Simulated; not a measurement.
LuSb from its elements: all-electron against pseudopotential results

```yaml
crystal:
  lattice:
    - [0.00000, 3.04644, 3.04644]
    - [3.04644, 0.00000, 3.04644]
    - [3.04644, 3.04644, 0.00000]
  atoms:
    - { symbol: Lu, position: [0.00000, 0.00000, 0.00000] }
    - { symbol: Sb, position: [0.50000, 0.50000, 0.50000] }
```

The cell comes from a relaxation on PAW files under the same functional, begun from a database entry that needn't be the ground state.

Level of theory: DFT with PBE, scalar-relativistic, in the program; a Γ-centred 12×12×12 k mesh, Fermi–Dirac smearing of 0.05 eV, no spin polarisation. LAPW: all electrons, basis error target 0.5 meV/atom; PAW: frozen-core files, cutoff 420 eV.

The elements are taken as Lu hcp, Sb A7, each relaxed on PAW files under the same functional and computed by the same method as the compound; zero-point and thermal terms are left out.

Spin–orbit coupling is left out, which matters for the heavy atoms.

Question: What is the formation energy by LAPW, and how far do the other methods lie from it?

Answer: -0.997 eV/atom; PAW -0.1 meV/atom. The compound is bound against these elements; other compounds of the system weren't compared.

Question: Give the LAPW value for one formula unit in kJ/mol.

Answer: -0.997 eV/atom × 2 atoms × 96.485 kJ/(mol·eV) = -192.4 kJ/mol, at zero temperature and without zero-point motion.

Question: How does the cell move when LAPW relaxes it further?

Answer: It takes no step: the LAPW pressure of 0.01 GPa and the forces already lie within the run's tolerances.

Cost: 3 timed runs behind this (inputs of 2 atoms) took 7.9 to 40 s of wall time each, on one thread of Arm Neoverse V2. Launch command: `dft run input.yaml --threads 1 --pin off --max-ram 2048MiB --backend cpu --events-out ev --progress --plain --runs-dir out`. The hosts were shared, and the program was a development build.
